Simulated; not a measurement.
input.yaml

```yaml
crystal:
  lattice:
    - [2.6999205274, 0.0, 0.0]
    - [-1.3499602637, 2.3381997649, 0.0]
    - [0.0, 0.0, 4.498998933]
  atoms:
    - { symbol: Pd, position: [0.3333333333, 0.6666666667, 0.25] }
    - { symbol: Pd, position: [0.6666666667, 0.3333333333, 0.75] }
hamiltonian:
  xc: pbe
  pseudopotentials:
    kind: paw
    paw:
      Pd: "pseudopotentials/Pd.paw"
basis:
  ecutwfc: 420
  fft_grid_basis: typed
kpoints:
  mp_grid: { grid: [21, 21, 11], shift: [0, 0, 0] }
magnetization:
  spin_polarized: false
scf:
  occupations: { method: fermi_dirac, width: 0.1 }
output:
  stress: true
```

and its output:

```
Engine: dft, x86_64-unknown-linux-gnu
Pseudopotentials: kind: paw
Pseudopotential: Pd, paw, valence charge 18, recommended cutoff 420 eV (normal) 
Functional definition: PBE
  parameter kappa = 0.804
  parameter beta = 0.06672455060314922
  exchange = pbe_x(kappa = kappa, mu = beta*pi^2/3)
  correlation = pbe_c(beta = beta)
Crystal: 2 atoms, lattice volume = 28.402 Å³
Basis set: ecut = 420 eV, 549 PW (Γ)
Bands: 22, of which v1, the nominal top of the filled ones, is band 18 counted from 1 (17 counted from 0)
Symmetry: 24 space group operations
Space group: P63/mmc (ITA 194), of the structure as read, at distance tolerance 3.1e-5 Å
k-points: 288 of 4851
Non-local potential: Pd, projectors of the file, l = 0: 2, l = 1: 2, l = 2: 2, l = 3: 1
PAW form: soft (Blöchl's): semilocal exchange-correlation on the pseudo side does not see the compensation charge
PAW one-centre angular grid: Pd, 590 points (default); XC on 64 Gauss nodes
Initial density: superposition of atomic densities (neutral atoms: chi_scale 0, normalization atom), corrected by the library's trained network
Initial wavefunctions: pseudopotential atomic-orbital guess
Functional: x = pbe(κ = 0.804, μ = 0.2195149727645171), c = pbe(β = 0.06672455060314922)
SCF iter   1: F=—  HF=-13945.592774 eV  |F-HF|=—  |Δ(HF+E_count)|=         —  Δρ=5.21e-3  dr2=4.24e-3  ethr=1.77e-3  ⟨swp⟩=5.0  Hψ=28597  notcnv=0
SCF iter   2: F=—  HF=-13945.592495 eV  |F-HF|=—  |Δ(HF+E_count)|=   2.79e-4  Δρ=2.37e-3  dr2=8.08e-4  ethr=1.18e-5  ⟨swp⟩=1.0  Hψ=8712  notcnv=0
SCF iter   3: F=—  HF=-13945.592725 eV  |F-HF|=—  |Δ(HF+E_count)|=   2.30e-4  Δρ=4.88e-4  dr2=2.87e-5  ethr=2.24e-6  ⟨swp⟩=2.4  Hψ=8663  notcnv=0
SCF iter   4: F=—  HF=-13945.592748 eV  |F-HF|=—  |Δ(HF+E_count)|=   2.23e-5  Δρ=6.19e-5  dr2=3.41e-7  ethr=7.98e-8  ⟨swp⟩=2.0  Hψ=8478  notcnv=0
iter 5 did not close the SCF: its close was put off for the readings that it lacked (scf_convergence_deferred on its scf_iter line)
SCF iter   5: F=-13945.592748 eV  HF=-13945.592748 eV  |F-HF|=2.18e-8  |Δ(HF+E_count)|=   1.78e-7  Δρ=1.47e-5  dr2=2.43e-8  ethr=9.48e-10  ⟨swp⟩=2.2  Hψ=10090  notcnv=0
SCF iter   6: F=-13945.592748 eV  HF=-13945.592748 eV  |F-HF|=7.28e-12  |Δ(HF+E_count)|=   2.33e-8  Δρ=3.04e-6  dr2=2.28e-9  ethr=6.75e-11  ⟨swp⟩=1.9  Hψ=19919  notcnv=0
SCF 1 converged in 6 iterations: F = -13945.592748 eV  dr2 = 2.28e-9
SCF converged after 6 iterations
Free energy (F): -13945.592748 eV
Harris-Foulkes:  -13945.592748 eV  (|F-HF|=7.28e-12)
Internal energy: -13945.461453 eV  (E = F + TS)
E sigma→0 (E₀):  -13945.527100 eV
Entropy (-TS):   -0.131295 eV (-65.648 meV/atom)
Fermi energy:    20.883027 eV
--- Per-component energies (eV) ---
  E_band       = -239.962768
  E_kinetic    = 1030.349139
  E_local      = -3393.087504  (includes V_loc(G=0)·N_el)
  E_nonlocal   = 434.337484
  E_hartree    = 1386.294920
  E_xc         = -338.668136
  E_vxc        = -425.071156  (∫ρ·V_xc dr)
  E_paw        = -7500.631141  (= ΣΔE_a)
  E_vpaw       = -659.078816  (= ΣTr[D̂ρ^β])
  E_aug_tail   = 0.000464  (compensation charges beyond the density's cutoff)
  E_ewald      = -5564.056679
  E_smearing   = -0.131295  (= −TS)
  E_closure    = 0.000000  (closes the sum)
  Σ components = -13945.592748   (vs F -13945.592748, Δ=0.00e0)
--- Stress (GPa, compression-positive) ---
       17.286006      -0.000000       0.000000
       -0.000000      17.286006       0.000000
        0.000000       0.000000      16.815057
  P = ⅓ Tr σ = 17.1290 GPa (171.290 kbar)
```

The PBE equation of state behind this (2 atoms in its input) took 15 s (wall time) on one thread (processor not recorded). The program was a development build.
